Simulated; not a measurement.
The cell was built from the zincblende type and relaxed in the same program, and has space group F-43m; it needn't be a known or the stable phase.

SbAs: DFT, PBE, all-electron LAPW, scalar-relativistic.

```yaml
crystal:
  lattice:
    - [0.0, 3.2749750557, 3.2749750557]
    - [3.2749750557, 0.0, 3.2749750557]
    - [3.2749750557, 3.2749750557, 0.0]
  atoms:
    - { symbol: As, position: [0.0, 0.0, 0.0] }
    - { symbol: Sb, position: [0.25, 0.25, 0.25] }
kpoints:
  mp_grid: { grid: [9, 9, 9] }
  band_path:
    path:
      - [0.0, 0.0, 0.0]
      - [-0.5, -0.5, 0.0]
      - [-0.375, -0.375, 0.25]
      - [-0.375, 0.0, 0.375]
      - [0.0, 0.0, 0.0]
      - [0.0, 0.0, 0.5]
      - [-0.5, -0.25, 0.25]
      - [-0.5, -0.5, 0.0]
    npoints: 8
scf:
  occupations: { method: fermi_dirac, width: 0.05 }
hamiltonian:
  xc: pbe
  pseudopotentials: { kind: all_electron, lapw: { basis_error: 0.00025 } }
output:
  forces: true
  stress: true
  eigenvalues: true
  fatbands: true
  populations: true
  dos: { projected: true, de: 0.2, e_range: [-14, 8] }
```

Output:

```
As: projections on atomic orbitals take those of the free atom 1s2 2s2 2p6 3s2 3p6 3d10 4s2 4p3, of charge +0.00 (hamiltonian.pseudopotentials.projection_atoms)
Sb: projections on atomic orbitals take those of the free atom 1s2 2s2 2p6 3s2 3p6 3d10 4s2 4p6 4d10 5s2 5p3, of charge +0.00 (hamiltonian.pseudopotentials.projection_atoms)
LAPW: plane waves up to 8.347 Å⁻¹, error target 2.5e-4 eV per atom; small_component_spin mean_spin; As in spheres of 1.378 Å, 23 of its electrons in bands, Dirac shells []; Sb in spheres of 1.458 Å, 23 of its electrons in bands, Dirac shells []
Engine: dft
Pseudopotentials: kind: all_electron
Pseudopotential: As, LAPW, valence charge 23, Koelling and Harmon's equation, gaussian nucleus
Pseudopotential: Sb, LAPW, valence charge 23, Koelling and Harmon's equation, gaussian nucleus
Functional definition: PBE
  parameter kappa = 0.804
  parameter beta = 0.06672455060314922
  exchange = pbe_x(kappa = kappa, mu = beta*pi^2/3)
  correlation = pbe_c(beta = beta)
Crystal: 2 atoms, lattice volume = 70.251 Å³
Basis set: ecut = 265.4576900889979 eV, 701 PW (Γ), exchange–correlation at level 2
Bands: 28, of which v1, the nominal top of the filled ones, is band 23 counted from 1 (22 counted from 0)
Symmetry: 24 space group operations
Space group: F-43m (ITA 216), of the structure as read, at distance tolerance 4.1e-5 Å
k-points: 35 of 729 (time reversal used)
Non-local potential: As, projectors of the file, none
Non-local potential: Sb, projectors of the file, none
Initial density: superposition of atomic densities (chi_scale 0.1, normalization cell, long waves kept (reshape's long-wave potential 0.00 eV rms))
Initial wavefunctions: plane waves of lowest kinetic energy (no species holds an atomic orbital)
Functional: x = pbe(κ = 0.804, μ = 0.2195149727645171), c = pbe(β = 0.06672455060314922)
iter 1 solved again at ethr=8.93e-4 eV; its pass at ethr=1.00e-1 eV (dr2=4.11e-1 eV) is discarded
SCF iter   1: F=—  HF=-237891.614540 eV  |F-HF|=—  |Δ(HF+E_count)|=         —  Δρ=1.73e-2  dr2=4.12e-1  ethr=8.93e-4  ⟨swp⟩=2.1  Hψ=6283  notcnv=0
preconditioner: auto → LDOS  [metal: Δε(μ)=0.026 eV  Ē_g=9.390 eV  σ=0.050 eV  W_gap=0.13  n_scr=14 (ndim 8)  ℏωp=14.0 eV  f_vac=0.212  D(μ)=1.73/eV (n_scr^D=14)  β→1.0]
iter 2 solved again at ethr=1.47e-5 eV; its pass at ethr=8.93e-4 eV (dr2=6.74e-3 eV) is discarded
SCF iter   2: F=—  HF=-237891.520003 eV  |F-HF|=—  |Δ(HF+E_count)|=   9.45e-2  Δρ=2.42e-3  dr2=6.71e-3  ethr=1.47e-5  ⟨swp⟩=2.0  Hψ=5091  notcnv=0
SCF iter   3: F=—  HF=-237891.526095 eV  |F-HF|=—  |Δ(HF+E_count)|=         —  Δρ=6.39e-4  dr2=7.29e-4  ethr=1.46e-5  ⟨swp⟩=3.0  Hψ=3168  notcnv=0
the basis was enlarged: its passes take 183.0 KiB over the memory plan, 1 of 1 planned eigensolver slots
SCF iter   4: F=—  HF=-237891.523927 eV  |F-HF|=—  |Δ(HF+E_count)|=   2.17e-3  Δρ=5.30e-4  dr2=4.41e-4  ethr=1.59e-6  ⟨swp⟩=2.0  Hψ=2914  notcnv=0
SCF iter   5: F=—  HF=-237891.523971 eV  |F-HF|=—  |Δ(HF+E_count)|=   4.45e-5  Δρ=1.85e-4  dr2=5.95e-5  ethr=9.58e-7  ⟨swp⟩=2.7  Hψ=2950  notcnv=0
SCF iter   6: F=—  HF=-237891.523966 eV  |F-HF|=—  |Δ(HF+E_count)|=   5.42e-6  Δρ=6.13e-5  dr2=5.35e-6  ethr=1.29e-7  ⟨swp⟩=3.0  Hψ=3003  notcnv=0
SCF iter   7: F=—  HF=-237891.523967 eV  |F-HF|=—  |Δ(HF+E_count)|=   9.57e-7  Δρ=2.66e-5  dr2=3.51e-7  ethr=1.16e-8  ⟨swp⟩=3.0  Hψ=3075  notcnv=0
SCF iter   8: F=-237891.523968 eV  HF=-237891.523968 eV  |F-HF|=1.18e-8  |Δ(HF+E_count)|=   1.19e-6  Δρ=2.84e-6  dr2=4.62e-9  ethr=7.63e-10  ⟨swp⟩=3.0  Hψ=3098  notcnv=0
SCF 1 converged in 8 iterations: F = -237891.523968 eV  dr2 = 4.62e-9
NSCF: frozen V_eff on 57 k-points
SCF converged after 8 iterations
Free energy (F): -237891.523968 eV
Harris-Foulkes:  -237891.523968 eV  (|F-HF|=1.18e-8)
Internal energy: -237891.509298 eV  (E = F + TS)
E sigma→0 (E₀):  -237891.516633 eV
Entropy (-TS):   -0.014670 eV (-7.335 meV/atom)
Fermi energy:    7.708338 eV
--- Per-component energies (eV) ---
  E_band       = -2365.231889
  E_kinetic    = 248767.627502
  E_xc         = -6923.685616
  E_electrostatic = -479735.451185  (all electrons and nuclei)
  E_smearing   = -0.014670  (= −TS)
  E_closure    = 0.000000  (closes the sum)
  E_atoms      = -237883.323395  (free atoms, spherical and without spin; not in F)
  Σ components = -237891.523968   (vs F -237891.523968, Δ=0.00e0)
  Basis errors (estimates in eV, not in F): energy 1.1e-4 per atom: plane waves 9.8e-5 (5.8e-5 summed), levels above the bands 3.8e-58, relativity 2.0e-8, radial functions 9.9e-6, core shells 3.9e-9; eigenvalues (radial functions only) 1.9e-7; not estimated: angular momenta, meshes, grids; target (lapw.basis_error) 2.5e-4; muffin-tin radii As 1.378 Å, Sb 1.458 Å
--- Forces (eV/Å), atoms counted from 1 ---
  atom   1  As     0.00000000    -0.00000000     0.00000000
  atom   2  Sb    -0.00000000    -0.00000000     0.00000000
  max |Σ_I F_I| component: 5.55e-17 eV/Å
--- Stress (GPa, compression-positive) ---
        0.027303      -0.000000      -0.000000
       -0.000000       0.027303       0.000000
       -0.000000       0.000000       0.027303
  P = ⅓ Tr σ = 0.0273 GPa (0.273 kbar)
--- Band table (eV; the first three rows and the last of 35) ---
  k-point 0: bands = ["-177.6369", "-136.7159", "-121.0092", "-121.0092", "-121.0092", "-89.6842", "-89.6842", "-89.6842", "-28.0429", "-28.0429", "-28.0429", "-28.0396", "-28.0396", "-21.4885", "-21.4885", "-21.4885", "-21.4814", "-21.4814", "-4.7919", "2.0406", "5.8442", "5.8442", "5.8442", "8.4142", "8.4142", "8.4142", "12.1791", "14.9423"]
  k-point 1: bands = ["-177.6369", "-136.7159", "-121.0092", "-121.0092", "-121.0092", "-89.6842", "-89.6842", "-89.6842", "-28.0429", "-28.0429", "-28.0429", "-28.0396", "-28.0396", "-21.4885", "-21.4883", "-21.4883", "-21.4814", "-21.4814", "-4.7014", "1.6609", "5.7075", "5.7075", "5.8615", "8.6148", "8.6148", "8.6240", "12.6539", "14.5010"]
  k-point 2: bands = ["-177.6369", "-136.7159", "-121.0092", "-121.0092", "-121.0092", "-89.6842", "-89.6842", "-89.6842", "-28.0429", "-28.0428", "-28.0428", "-28.0396", "-28.0396", "-21.4886", "-21.4879", "-21.4879", "-21.4813", "-21.4813", "-4.4433", "0.8108", "5.4287", "5.4287", "5.7273", "9.0264", "9.0264", "9.4011", "13.5195", "14.1893"]
  k-point 34: bands = ["-177.6369", "-136.7159", "-121.0092", "-121.0092", "-121.0092", "-89.6842", "-89.6842", "-89.6842", "-28.0429", "-28.0428", "-28.0427", "-28.0396", "-28.0395", "-21.4894", "-21.4867", "-21.4857", "-21.4817", "-21.4810", "-3.0599", "-1.5394", "3.6355", "3.9770", "8.2300", "8.7955", "10.2786", "11.1046", "13.6289", "14.8428"]
--- Löwdin populations: 2 sites ---
  site symbol       q [e]
     0     As     33.1798
     1     Sb     50.7461
  spilling = 0.000883 (of n_electrons = 84.000000)
```

populations.tsv:

```
# site	symbol	l	j	q
# orbitals = lowdin
# n_electrons = 84.000000
# spilling = 0.000883
# projection_atom_As: 1s2 2s2 2p6 3s2 3p6 3d10 4s2 4p3
# projection_atom_Sb: 1s2 2s2 2p6 3s2 3p6 3d10 4s2 4p6 4d10 5s2 5p3
0	As	0_1S	-	1.999998
0	As	0_2S	-	1.999897
0	As	0_3S	-	1.997699
0	As	0_4S	-	1.857463
0	As	1_2P	-	5.999998
0	As	1_3P	-	5.999177
0	As	1_4P	-	3.326255
0	As	2_3D	-	9.999269
1	Sb	0_1S	-	2.000000
1	Sb	0_2S	-	1.999985
1	Sb	0_3S	-	1.999774
1	Sb	0_4S	-	1.996907
1	Sb	0_5S	-	1.833111
1	Sb	1_2P	-	6.000000
1	Sb	1_3P	-	5.999984
1	Sb	1_4P	-	5.998189
1	Sb	1_5P	-	2.920487
1	Sb	2_3D	-	10.000000
1	Sb	2_4D	-	9.997653
```

Timing: the run behind this (2 atoms in its input) took 48 s of wall time on one thread (processor not recorded). The program was a development build.
